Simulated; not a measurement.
Trial structures of RbAl2: starts and ends

All numbers below come from DFT PBE, scalar-relativistic, plane waves, PAW. Settings: cutoff 420 eV, Γ-centred meshes spaced at most about 0.3 Å⁻¹, and about 0.25 Å⁻¹ or finer for metals (2π included), Gaussian smearing. No spin polarisation in the final relaxations.

Each guess was relaxed in cell and atoms at zero pressure, within the symmetry of its start. All energies are static (0 K, no zero-point motion). Coordination counts all near atoms (those within 1.25 times the shortest distance at each site; a plus sign parts nearer from farther groups).

| guess | made from | start group | V start (Å³/atom) | end group | V end (Å³/atom) | coordination at the end | gap on mesh (eV) | E over the lowest end (meV/atom) |
| --- | --- | --- | --- | --- | --- | --- | --- | --- |
| 1 | WS2 type | P-6m2 | 32.9 | ? | ? | ? | ? | ? |
| 2 | PrPt2 type | Fd-3m | 22.8 | Fd-3m (cubic Laves (C15)) | 26.9 | Rb 16, Al 6+6 | 0 | 44 |
| 3 | MgHg2 type | I4/mmm | 22.5 | I4/mmm (MoSi2 (C11b)) | 30.9 | Rb 14, Al 4 | 0 | 63 |
| 4 | FePd2 type | P-3m1 | 24.9 | P-3m1 | 27.6 | Rb 12, Al 3+6 | 0 | 242 |
| 5 | TbCd2 type | P6/mmm | 23.9 | P6/mmm (AlB2) | 35.4 | Rb 12+6, Al 3 | 0 | 0 |
| 6 | random cell | P6/mmm | 29.0 | P6/mmm | 29.8 | Rb 2+6, Al 2+6 | 0 | 406 |

Guess 1 as it starts:

```
Rb Al
1.0
     2.77632    0.00000    0.00000
    -1.38816    2.40436    0.00000
     0.00000    0.00000   14.78246
Rb Al
1 2
Direct
  0.33333 0.66667 0.00000
  0.66667 0.33333 0.90800
  0.66667 0.33333 0.09200
```

Q: Fill in the missing row: what does this guess relax into, and where does it rank?

A: It ends in space group P-6m2 (No. 187), with a = 3.147 Å, c = 15.265 Å, 43.6 Å³/atom and no gap. It lies 0.70 eV/atom over the lowest end, above guess 6 and so the highest of the set. Counting all near atoms, this end has Rb 6+6, Al 6+3 and the lowest (guess 5) has Rb 12+6, Al 3.

```
CELL_PARAMETERS angstrom
3.14703 0.00000 0.00000
-1.57352 2.72541 0.00000
0.00000 0.00000 15.26524
ATOMIC_POSITIONS crystal
Rb 0.33333 0.66667 0.00000
Al 0.66667 0.33333 0.79055
Al 0.66667 0.33333 0.20945
```

Energies over the elements count from the elements' standard structures at the same level, with no fitted energy shifts.

Q: Is the lowest end bound against the elements?

A: No: its formation energy is +0.26 eV/atom. A positive value: parting into the elements would lower its energy.

No dispersion correction is applied, so the spacing and binding between layers, chains or molecules are poorly described (P-6m2), and this can change margins and order among such cells. Cells relaxed within their symmetry can be saddle points. A lower structure may well exist outside this small set. Some structure types and database cells were kept out of the candidates from the start, so a known form may be missing.

Timing: 6 of the runs behind this (PBE cell relaxation; inputs of 3 to 6 atoms) took 14 to 65 s of wall time each (median 28 s), on one thread of Intel Xeon 6975P-C (Granite Rapids). Launch command: `dft run input.yaml --threads 1 --pin off --max-ram 2560MiB --backend cpu --events-out ev --progress --plain --runs-dir out`. The hosts were shared with other jobs. The program was a development build.
